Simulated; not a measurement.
## TaGe2: from a trial structure to a relaxed crystal

All numbers below come from an electronic-structure code, DFT PBE, scalar-relativistic, plane waves, PAW. Cutoff 420 eV, Γ-centred k mesh, Gaussian smearing, no spin polarisation in the final step.

The start puts TaGe2 on the MoSi2 (C11b) structure type (I4/mmm, No. 139), with Ta in place of Mo, Ge in place of Si, at a guessed volume.

```yaml
crystal:
  lattice:
    - [-1.68053, 1.68053, 4.12256]
    - [1.68053, -1.68053, 4.12256]
    - [1.68053, 1.68053, -4.12256]
  atoms:
    - { symbol: Ta, position: [0.00000, 0.00000, 0.00000] }
    - { symbol: Ge, position: [0.66500, 0.66500, 0.00000] }
    - { symbol: Ge, position: [0.33500, 0.33500, 0.00000] }
```

Cell and atoms relax at zero pressure; the relaxation can't lower the symmetry of the start. After a coarse first stage the cell is made exact in the group found at 0.06 Å.

Formation energies are uncorrected and refer to the elements' standard structures at the same level.

(1) What does it relax into?

(2) What are its volume, energy, density and gap?

Answers

(1) It keeps I4/mmm (No. 139). The result has the MoSi2 (C11b) structure. Conventional cell: a = 3.400 Å, c = 8.542 Å. Ta is coordinated by 10 Ge at 2.78–2.87 Å and 4 Ta at 3.40 Å; around Ge lie 5 Ta at 2.78–2.87 Å, 5 Ge at 2.79–2.82 Å and 4 Ge at 3.40 Å.

```xyz
3
Lattice="-1.6999 1.6999 4.2710 1.6999 -1.6999 4.2710 1.6999 1.6999 -4.2710" Properties=species:S:1:pos:R:3 pbc="T T T"
Ta    0.0000    0.0000    0.0000
Ge    0.0000    0.0000    5.6684
Ge    0.0000    0.0000    2.8736
```

(2) The volume per atom is 16.46 Å³. The density is 10.97 g/cm³. The energy over the elements is -0.18 eV/atom. The gap on the 20×20×20 mesh is 0 eV (a metal).

The final run used a 20×20×20 mesh on its 3-atom cell and 0.10 eV smearing. The k mesh leaves about 4 meV/atom of noise in metals. Spin–orbit coupling is left out. Symmetry constrained the relaxation, so the result can be a saddle point. The steps took about 4 core-minutes in all.

Hardware used for the timed run behind this: one thread of Arm Neoverse V1. The host was shared, and the program was a development build.
